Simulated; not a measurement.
HgPd2: reading a single point

```yaml
crystal:
  lattice:
    - [1.95366, 2.86838, 0.00000]
    - [1.95366, -2.86838, 0.00000]
    - [0.00000, 0.00000, -10.51614]
  atoms:
    - { symbol: Hg, position: [0.33300, 0.66700, 0.00000] }
    - { symbol: Hg, position: [0.66700, 0.33300, 0.50000] }
    - { symbol: Pd, position: [0.06100, 0.93900, 0.86600] }
    - { symbol: Pd, position: [0.93900, 0.06100, 0.36600] }
    - { symbol: Pd, position: [0.39500, 0.60500, 0.63400] }
    - { symbol: Pd, position: [0.60500, 0.39500, 0.13400] }
```

Single point with PBE, spin-orbit coupling. Cutoff 420 eV, PAW datasets, 7×7×2 Γ-centred k mesh, fermi-dirac filling (width 0.0628 eV).

The state carries no moments; the state need not be the lowest.

(1) How is the charge shared?

(2) What does the stress say?

(3) Which atom feels the largest force, and which way?

(4) Metal or insulator?

(5) What is the formation energy?

Origin: a known structure type with other elements, at an estimated volume, so it need not be a known compound. Caveats: atoms or cell far from equilibrium; the SCF threshold is loose for a stress.

Answers

(1) Bader charges in e: Hg +0.12, Pd -0.06. In the mean Hg gives up most and Pd takes most.

(2) The pressure is 44.7 GPa (compression positive), so with the atoms held at these fractions the cell would first expand; the forces are large, so a full relaxation may end otherwise. The principal stresses -1.5, 60.4, 75.2 GPa differ, so its shape would change too.

(3) The largest is on Pd3 (and as large on other atoms): 13.34 eV/Å, components (0.00, -9.23, 9.64). It makes 176° with the line to a nearest neighbour, Hg1 at 2.10 Å, pointing away from it.

(4) It is a metal, with about 3.4 states/eV a cell as the mean within 0.25 eV of the Fermi level.

(5) 1.92 eV an atom against the elements' usual phases (free molecules for gases, crystals otherwise, with no correction for O₂ or N₂), so at this geometry it isn't bound against them. Relaxing would lower it.

Cost: the run behind this (6 atoms in its input) needed 6.2 min on 2 threads (processor not recorded). The program was a development build.
